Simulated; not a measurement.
## Hf, simple cubic: geometry optimisation

All numbers below come from DFT, LDA (PW92), plane waves (420 eV) with PAW, scalar-relativistic. The PAW files were generated under PBE, with cores re-solved for the functional.

k-point mesh 11×11×11, Fermi-Dirac smearing 0.1 eV, no spin polarisation. Cell and atoms relax.

Starting structure:

```yaml
crystal:
  lattice:
    - [2.8913220498, 0.0, 0.0]
    - [0.0, 2.8913220498, 0.0]
    - [0.0, 0.0, 2.8913220498]
  atoms:
    - { symbol: Hf, position: [0.0, 0.0, 0.0] }
hamiltonian:
  xc: lda
  pseudopotentials:
    kind: paw
    paw:
      Hf: "pseudopotentials/Hf.paw"
basis:
  ecutwfc: 420
  fft_grid_basis: typed
kpoints:
  mp_grid: { grid: [11, 11, 11], shift: [0, 0, 0] }
magnetization:
  spin_polarized: false
scf:
  occupations: { method: fermi_dirac, width: 0.1 }
relax:
  max_steps: 60
  f_tol: 0.01
  cell: {}
output:
  write_density: true
  write_potential: true
  elf: true
  volumetric_format: npy
```

Problem. The pressure at the start is -5.3 GPa. By how much does the volume change?

Solution. From 24.17 to 22.52 Å³ per atom, -6.8 %. The final cell has a = 2.824 Å.

Problem. How much energy does the relaxation gain?

Solution. 28.8 meV per atom.

Path of the relaxation (the plane waves are chosen anew near the end, which can shift the energy a little):

| step | E − E(final) (meV/atom) | V (Å³/atom) | P (GPa) | max force (eV/Å) |
| --- | --- | --- | --- | --- |
| 0 | 28.83 | 24.171 | -5.29 | 0.000 |
| 1 | 21.52 | 21.197 | 5.62 | 0.000 |
| 2 | -0.09 | 22.631 | -0.44 | 0.000 |
| 3 | -0.27 | 22.521 | -0.03 | 0.000 |
| 4 | 0.00 | 22.521 | -0.03 | 0.000 |

Cost: the run behind this took 3.2 s of wall time on 2 threads (processor not recorded). The program was a development build.
